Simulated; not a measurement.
**Structure optimisation: zinc, A15**

All numbers below come from DFT, LDA (PW92), plane waves (420 eV) with PAW, scalar-relativistic. (PAW data from PBE, frozen cores regenerated.)

k-point mesh 5×5×5, Fermi-Dirac smearing 0.1 eV, no spin polarisation. Cell and atoms relax.

Starting structure:

```
Zn
1.0
     4.95539    0.00000    0.00000
     0.00000    4.95539    0.00000
     0.00000    0.00000    4.95539
Zn
8
Direct
  0.00000 0.00000 0.00000
  0.50000 0.50000 0.50000
  0.25000 0.00000 0.50000
  0.75000 0.00000 0.50000
  0.50000 0.25000 0.00000
  0.50000 0.75000 0.00000
  0.00000 0.50000 0.25000
  0.00000 0.50000 0.75000
```

What cell does the relaxation end in?

Pm-3n with a = 4.782 Å; 13.67 Å³ per atom against 15.21 at the start (-10.1 %).

How much energy does the relaxation gain?

43.3 meV per atom.

Path of the relaxation (the plane waves are chosen anew near the end, which can shift the energy a little):

```json
{"step": "0", "E − E(final) (meV/atom)": "43.33", "V (Å³/atom)": "15.211", "P (GPa)": "-8.01", "max force (eV/Å)": "0.000"}
{"step": "1", "E − E(final) (meV/atom)": "1.69", "V (Å³/atom)": "13.979", "P (GPa)": "-2.10", "max force (eV/Å)": "0.000"}
{"step": "2", "E − E(final) (meV/atom)": "-0.40", "V (Å³/atom)": "13.588", "P (GPa)": "0.62", "max force (eV/Å)": "0.000"}
{"step": "3", "E − E(final) (meV/atom)": "-0.53", "V (Å³/atom)": "13.671", "P (GPa)": "0.00", "max force (eV/Å)": "0.000"}
{"step": "4", "E − E(final) (meV/atom)": "0.00", "V (Å³/atom)": "13.671", "P (GPa)": "-0.03", "max force (eV/Å)": "0.000"}
```

The run behind this (8 atoms in its input) took 20 s of wall time on 2 threads (processor not recorded). The program was a development build.
